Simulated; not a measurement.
# ThP, relaxed from a CuPt-type start to space group Fm-3m (read at 0.02 Å)

**The experiment.** The Crystallography Open Database holds a cell as deposited of cubic ThP (space group Fm-3m), temperature not stated (1971): a = 5.832 Å, 24.80 Å³/atom.

Method: PBEsol, scalar-relativistic; no spin polarisation; PAW, 420 eV, Γ-centred 10×10×10 mesh, 0.05 eV Gaussian smearing. The datasets are the program's generated set soft_2.

```
Th P
1.0
     2.04984    1.18347    3.35291
    -2.04984    1.18347    3.35291
     0.00000   -2.36695    3.35291
Th P
1 1
Cartesian
  0.0000 0.0000 5.0294
  0.0000 0.0000 0.0000
```

The start was a prototype's sites filled with these elements; the Crystallography Open Database holds the compound in this structure.

The cell above was scaled in volume, and shape and atoms were relaxed at each volume within its symmetry. Energies are counted from the cell above.

Cell and atoms are those of this level's equilibrium.

```
V (Å³/atom)  ΔE (meV/atom)  P from the stress (GPa)
     23.426          15.75                     5.37
     23.914           3.79                     2.54
     24.402           0.00                     0.00
     24.890           3.56                    -2.29
     25.378          13.75                    -4.36
```

Problem. Do the energies and the pressures agree? Compare −ΔE/ΔV between neighbouring points (1 meV/Å³ = 0.1602 GPa) with the mean of their pressures.

Solution. 
| interval (Å³/atom) | −ΔE/ΔV (GPa) | mean P (GPa) |
| --- | --- | --- |
| 23.43 to 23.91 | 3.9 | 4.0 |
| 23.91 to 24.40 | 1.2 | 1.3 |
| 24.40 to 24.89 | -1.2 | -1.1 |
| 24.89 to 25.38 | -3.3 | -3.3 |
They differ by 0.03 GPa at most.

Problem. What do the two routes give for V0, B0 and B0′?

Solution. A third-order Birch–Murnaghan fit of the energies: V0 = 24.40 Å³/atom, B0 = 121 GPa, B0′ = 4.2. A polynomial of P in ln V, with B = −dP/d ln V at P = 0: V0 = 24.40 Å³/atom, B0 = 121 GPa, B0′ = 4.2.

B0·V0 = 120.6 GPa × 24.40 Å³ = 18.37 eV/atom sets the scale: near the minimum ΔE ≈ ½ B0 V0 x², with x = V/V0 − 1, and a pressure of 1.2 GPa squeezes the volume by about 1 %. At the ends of the curve: x = −4.0 % predicts 14.7 meV/atom and the run gives 15.7; x = +4.0 % predicts 14.7 meV/atom and the run gives 13.8. The curve is steeper than the parabola on the compressed side and flatter on the expanded side: the bulk modulus rises with pressure.

**Comparison.** The computed cell (5.801 Å, 24.40 Å³/atom) differs from the database's by −1.6 % in volume, about −0.5 % in length. PBEsol was built to cure PBE's overestimate of volumes, and the static lattice lacks thermal expansion. Spin–orbit coupling, left out, also moves the volume of such heavy elements' compounds.

These numbers lack spin–orbit coupling. The cell is a metal with an odd number of electrons, and spin polarisation wasn't tried.

The rhombohedral start relaxes to the rocksalt arrangement known for ThP, with a volume slightly below the deposited one. Cohesion combines charge transfer to phosphorus with covalent mixing of P 3p and Th 6d states, with some 5f admixture. In a simple ionic count, phosphorus takes three of thorium's four valence electrons, and the remaining one enters a broad, mainly 6d-derived band. This accounts for the metallic character, and the odd electron count therefore doesn't by itself imply a local moment.

The asymmetry of the energy curve reflects short-range repulsion, which rises rapidly as the ions are pushed together, while the bonding weakens more gradually on expansion. The close match between energies and stresses supports the numerical consistency of the equation of state, but it is no independent test of the functional or the datasets, since both routes share them. Relaxation into rocksalt likewise doesn't establish its stability against a CsCl-type phase, which would need its own energy curve.

Wall-clock times with 2 atoms in the input, where recorded: PBEsol fixed-volume relaxation (4 runs), 3 to 3.3 s each; PBEsol single point, 5.3 s. They ran on 4 threads of Arm Neoverse V1. Launch command: `dft run input.yaml --threads 4 --pin off --max-ram 4096MiB --backend cpu --events-out ev --progress --plain --runs-dir out`. The times give a sense of scale, and aren't a controlled comparison. The hosts were shared, so the times are rough. The program was a development build.
